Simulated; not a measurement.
The calculation used DFT PBE, scalar-relativistic, plane waves, PAW. All cells share a 420 eV cutoff and Γ-centred k meshes spaced at most about 0.3 Å⁻¹ (about 0.25 or finer for metals, 2π included). No spin polarisation.

Temperature and zero-point effects are left out.

Question: Order these relaxed structures of InGe₂O₂ by energy, lowest first, with the energy over the lowest of them.
A.

```cif
data_structure
_symmetry_space_group_name_H-M 'P6/mmm'
_symmetry_Int_Tables_number 191
_cell_length_a 3.7327
_cell_length_b 3.7327
_cell_length_c 8.6154
_cell_angle_alpha 90.000
_cell_angle_beta 90.000
_cell_angle_gamma 120.000
_cell_volume 103.96
loop_
_atom_site_label
_atom_site_type_symbol
_atom_site_symmetry_multiplicity
_atom_site_Wyckoff_symbol
_atom_site_fract_x
_atom_site_fract_y
_atom_site_fract_z
_atom_site_occupancy
In1 In 1 b 0.00000 0.00000 0.50000 1
Ge1 Ge 2 e 0.00000 0.00000 0.86270 1
O1 O 2 c 0.33333 0.66667 0.00000 1
```

B.

```cif
data_structure
_symmetry_space_group_name_H-M 'P4_2/mmc'
_symmetry_Int_Tables_number 131
_cell_length_a 6.1066
_cell_length_b 6.1066
_cell_length_c 5.2635
_cell_angle_alpha 90.000
_cell_angle_beta 90.000
_cell_angle_gamma 90.000
_cell_volume 196.28
loop_
_atom_site_label
_atom_site_type_symbol
_atom_site_symmetry_multiplicity
_atom_site_Wyckoff_symbol
_atom_site_fract_x
_atom_site_fract_y
_atom_site_fract_z
_atom_site_occupancy
In1 In 2 a 0.00000 0.00000 0.00000 1
Ge1 Ge 2 c 0.00000 0.50000 0.00000 1
Ge2 Ge 2 b 0.50000 0.50000 0.00000 1
O1 O 4 j 0.31803 0.00000 0.00000 1
```

C.

```cif
data_structure
_symmetry_space_group_name_H-M 'P4/mmm'
_symmetry_Int_Tables_number 123
_cell_length_a 3.1687
_cell_length_b 3.1687
_cell_length_c 9.5865
_cell_angle_alpha 90.000
_cell_angle_beta 90.000
_cell_angle_gamma 90.000
_cell_volume 96.25
loop_
_atom_site_label
_atom_site_type_symbol
_atom_site_symmetry_multiplicity
_atom_site_Wyckoff_symbol
_atom_site_fract_x
_atom_site_fract_y
_atom_site_fract_z
_atom_site_occupancy
In1 In 1 d 0.50000 0.50000 0.50000 1
Ge1 Ge 2 g 0.00000 0.00000 0.87433 1
O1 O 1 b 0.00000 0.00000 0.50000 1
O2 O 1 c 0.50000 0.50000 0.00000 1
```

Answer: C (0 meV/atom), B (457 meV/atom), A (505 meV/atom). Forms: C P4/mmm; B P4_2/mmc; A P6/mmm. C holds Ge–Ge pairs (shortest 2.41 Å); B holds Ge–Ge chains (shortest 2.63 Å); A holds Ge–Ge pairs (shortest 2.37 Å). All come from invented guesses. The lowest form computed isn't among them: it has space group P-3m1 (No. 164), 19.4 Å³/atom and lies 0.49 eV/atom below the best shown.

No dispersion correction is applied, so the spacing and binding between layers, chains or molecules are poorly described (P4/mmm), and this can change margins and order among such cells. In P4/mmm, P6/mmm an odd number of electrons in the primitive cell allows no gap without spin; a larger cell or a magnetic state could open one. Cells relaxed within their symmetry can be saddle points. Some structure types and database cells were kept out of the candidates from the start, so a known form may be missing.
